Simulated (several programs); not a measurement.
## Many methods on one cell: AgF (honeycomb monolayer)

AgF (honeycomb monolayer), relaxed with r2SCAN in the unnamed code, was computed with several methods. The sheet's in-plane cell has a = 3.869 Å, b = 3.869 Å (γ = 120.0°), and its outermost atoms lie 0.00 Å apart along the normal. Ag has 3 F at 2.23 Å; F has 3 Ag at 2.23 Å. The structure was generated, not taken from experiment, and needn't be the ground state; spin polarisation is off.

```yaml
crystal:
  lattice:
    - [3.86946, 0.00000, 0.00000]
    - [-1.93473, 3.35105, 0.00000]
    - [0.00000, 0.00000, 24.60000]
  atoms:
    - { symbol: Ag, position: [0.33333, 0.66667, 0.33333] }
    - { symbol: F, position: [0.66667, 0.33333, 0.33333] }
```
Periodic in the plane only; c spans the vacuum.

Gaps and times are for a single point on this cell. Times are rough, from shared hosts (AMD EPYC 7R13 Processor; Arm Neoverse V2; NVIDIA H100 80GB HBM3), and each method has its own mesh and cell size. PM6 (MOPAC), PM7 (MOPAC), GFN1-xTB (tblite), GFN2-xTB (tblite) treat a cluster of cells at its zone centre, which samples few k points: where these miss a band edge, the gap comes out too large for that reason alone. Gaps from k meshes are read at a limited set of points (mesh, symmetry points, PBE's band edges), so each method's own least gap may be somewhat smaller. xTB and the PM methods were fitted mostly to molecules, and can miss a solid's gap by electronvolts. Minimal bases can be far off for gaps. Times of the plane-wave ladder aren't listed, since it ran on unlike processors and cards. GLLB-SC's gap includes the derivative discontinuity. d marks a direct gap, i an indirect one (no mark: not told apart), a dash a value that wasn't computed or didn't pass its checks.

| method | kind | gap (eV) | atoms computed | processor time |
| --- | --- | --- | --- | --- |
| GFN1-xTB (tblite) | tight binding | 2.46 | cluster | – |
| GFN2-xTB (tblite) | tight binding | 3.63 | cluster | – |
| PM7 (MOPAC) | semi-empirical | 5.90 | cluster | – |
| PM6 (MOPAC) | semi-empirical | 2.83 | cluster | – |
| light PBE (260 eV and a coarse mesh) | light plane-wave | 1.11 d | 2 | 2.5 s |
| PBE/single zeta (GPAW) | small basis | 0.90 d | 2 | – |
| LDA | semilocal | 0.91 d | 2 | – |
| PBE | semilocal | 1.06 d | 2 | – |
| PBE+SOC | semilocal | 0.89 d | 2 | – |
| r2SCAN | semilocal | 1.49 d | 2 | – |
| HSE06 | hybrid | 2.85 d | 2 | – |
| LC-ωPBE | hybrid | 8.43 d | 2 | – |
| r2SCAN0 | hybrid | 3.92 d | 2 | – |
| PBE0 | hybrid | 3.62 d | 2 | – |
| HSE06+SOC | hybrid | 2.68 d | 2 | – |
| GLLB-SC (GPAW) | model potential | 3.63 | 2 | – |

Against HSE06 (2.85 eV) and with closed or daggered gaps left aside, the nearest gap at the points sampled is that of PM6 (MOPAC) (-0.02 eV) and the farthest that of LC-ωPBE (+5.58 eV). HSE06 is only a yardstick of convenience, and nearness to it can be luck.

Only the rows marked +SOC include spin-orbit coupling.
